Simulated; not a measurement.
Relaxed sheet of LaSBr:

```xyz
3
Lattice="4.1507 0.0000 0.0000 -2.0754 3.5946 0.0000 0.0000 0.0000 32.0000" Properties=species:S:1:pos:R:3 pbc="T T F"
La    0.0000    0.0000   16.2261
S     0.0000    2.3964   17.6121
Br    0.0000    2.3964   14.1618
```

These are results of DFT PBE+D3(BJ), scalar-relativistic, plane waves, PAW, not measurements. Settings: cutoff 420 eV, Γ-centred mesh 6×6×1 on the computed 3-atom cell, Gaussian smearing of 0.02 eV; no spin polarisation. No periodic images along c.

Atoms relax at each strain; gaps are the least on the k mesh and, where one was run, the band path; stress is positive in compression. Unstrained, the thickness is 3.450 Å; its gap was read on the k mesh alone and doesn't compare with the rows, so it is left out.

Under biaxial strain:

```csv
strain (%),ΔE (meV/cell),σxx (N/m),σyy (N/m),gap,thickness (Å)
-4,87.4,2.49,2.49,2.73 eV,3.565
-2,21.5,1.19,1.19,2.73 eV,3.505
+2,20.5,-1.07,-1.07,2.58 eV,3.400
+4,?,?,?,?,?
+7,240.0,-3.32,-3.32,2.23 eV,3.301
```

(1) Fill in the missing row.

Spin-orbit coupling is left out, which matters for the bands of heavy elements. Empty f levels come out too low without a Hubbard U and can form the conduction band's edge or flat bands above it. The sheet is a generated trial structure of the 1H type, which may not exist.

Answers

(1) ΔE (meV/cell): 80.7, σxx (N/m): -2.04, σyy (N/m): -2.04, gap: 2.44 eV, thickness (Å): 3.356.

The stresses at ±2 % give slopes of 56 (xx) and 56 N/m (yy), which are C11 + C12 and C22 + C12 of the sheet. The energy agrees: (ΔE₊ + ΔE₋)/(ε²·A) with A = 14.92 Å² is 113 N/m, against their sum of 113 N/m.

Wall-clock times with 3 atoms in the input, where recorded: PBE+D3(BJ) cell relaxation, 6.4 s; PBE+D3(BJ) relaxation (5 runs), 14 to 17 s each. They ran on 2 threads of Intel Xeon Platinum 8488C (Sapphire Rapids). Launch command: `dft run input.yaml --threads 2 --pin off --max-ram 5632MiB --backend cpu --events-out ev --progress --plain --runs-dir out`. Each time covers all that its run computed. The hosts were shared, so the times are rough. The program was a development build.
